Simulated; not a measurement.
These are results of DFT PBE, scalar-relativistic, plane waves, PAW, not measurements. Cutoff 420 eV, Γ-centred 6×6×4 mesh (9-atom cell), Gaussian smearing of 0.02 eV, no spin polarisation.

Formation energies are uncorrected and count from the elements' standard states at the same level.

Question: Find a candidate trigonal semiconductor that holds S and 2 more elements, with a gap near 1.2 eV, a formation energy near −0.31 eV/atom and about 23 Å³ per atom, in a cell of 9 atoms. Its symmetry should be P-31m (No. 162).

Answer: PdPt2S6, space group P-31m (No. 162). Pd is surrounded by 6 S at 2.40 Å; Pt is surrounded by 6 S at 2.40 Å; around S lie 2 Pt at 2.40 Å and 1 Pd at 2.40 Å.

```
Pd Pt S
1.0
     6.18462    0.00000    0.00000
    -3.09231    5.35604    0.00000
     0.00000    0.00000    6.31691
Pd Pt S
1 2 6
Cartesian
  0.0000 0.0000 0.0000
  3.0923 1.7853 0.0000
  0.0000 3.5707 0.0000
  -1.0321 1.7877 1.2312
  2.0602 3.5684 1.2312
  2.0642 0.0000 1.2312
  1.0321 1.7877 5.0857
  -2.0602 3.5684 5.0857
  4.1204 0.0000 5.0857
```

- Volume per atom: 23.2 Å³
- Density: 5.5 g/cm³
- Energy over the elements: −0.310 eV/atom
- Gap on the 6×6×4 mesh of the 9-atom cell: 1.17 eV

The structure comes from a generated guess, relaxed at this level; another structure or a mixture of phases may lie lower. The answer needn't be unique; the calculation gave this one.

Weakly bound directions are ill-defined at this level, which has no dispersion term. These runs have no spin–orbit coupling, which can matter for Pt. Kohn–Sham gaps at this level usually fall short of measured ones. The reference form of S is held partly by dispersion forces, which this level lacks. Symmetry constrained the relaxation, so the result can be a saddle point.

Wall-clock times with 9 atoms in the input, where recorded: PBE single point, 7.4 s; PBE cell relaxation (3 runs), 37 s to 2.7 min each. They ran on one thread of Intel Xeon Platinum 8259CL (Skylake/Cascade Lake). Launch command: `dft run input.yaml --threads 1 --pin off --max-ram 2560MiB --backend cpu --events-out ev --progress --plain --runs-dir out`. The times give a sense of scale, and aren't a controlled comparison. The hosts were shared, and the program was a development build.
